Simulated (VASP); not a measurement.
A run of VASP 6.6.1 is set up as follows.

The input INCAR:

```
SYSTEM = Sc
ALGO = Normal ; EDIFF = 1E-7
EDIFFG = -0.01 ; ENCUT = 520
GGA = PE ; IBRION = 2
ISIF = 3 ; ISMEAR = 1
KPAR = 2 ; LASPH = .TRUE.
LATTICE_CONSTRAINTS = .FALSE. .FALSE. .TRUE. ; LCHARG = .FALSE.
LREAL = .FALSE. ; LWAVE = .FALSE.
NELM = 120 ; NSW = 90
PREC = Accurate ; SIGMA = 0.1
```

File KPOINTS:

```
k-points
0
G
  16 16 4
  0 0 0
```

File POSCAR:

```
Sc
1.0
    3.3185146300      0.0000000000      0.0000000000
   -1.6592573100      2.8739180000      0.0000000000
    0.0000000000      0.0000000000     20.6620666200
Sc
8
Direct
    0.0000000000      0.0000000000      0.0000000000
    0.3333330000      0.6666670000      0.1250000000
    0.0000000000      0.0000000000      0.2500000000
    0.3333330000      0.6666670000      0.3750000000
    0.6666670000      0.3333330000      0.5000000000
    0.3333330000      0.6666670000      0.6250000000
    0.6666670000      0.3333330000      0.7500000000
    0.3333330000      0.6666670000      0.8750000000
```

Potentials or basis: VASP PAW PBE potentials, release 64 (Sc_sv).

Run with:

```console
$ cat potpaw_PBE.64/Sc_sv/POTCAR > POTCAR
$ mpirun -np 2 vasp_std > vasp.out
```

Task: Predict the relaxed volume.

Result: 24.73 Å³/atom.

Task: Predict the relaxed cell.

Result: a = 3.319 Å, b = 3.319 Å, c = 20.746 Å, α = 90.00°, β = 90.00°, γ = 120.00°.

Final structure:
```
Sc
1.0
     3.31851    0.00000    0.00000
    -1.65926    2.87392    0.00000
     0.00000    0.00000   20.74580
Sc
8
Direct
  0.00000 0.00000 0.00098
  0.33333 0.66667 0.12500
  0.00000 0.00000 0.24902
  0.33333 0.66667 0.37500
  0.66667 0.33333 0.50098
  0.33333 0.66667 0.62500
  0.66667 0.33333 0.74902
  0.33333 0.66667 0.87500
```

The PBE cell relaxation behind this (8 atoms in its input) needed 37 min of wall time on 2 MPI ranks of Intel Xeon Platinum 8259CL (Skylake/Cascade Lake). The host was shared with other jobs, which can slow a run.
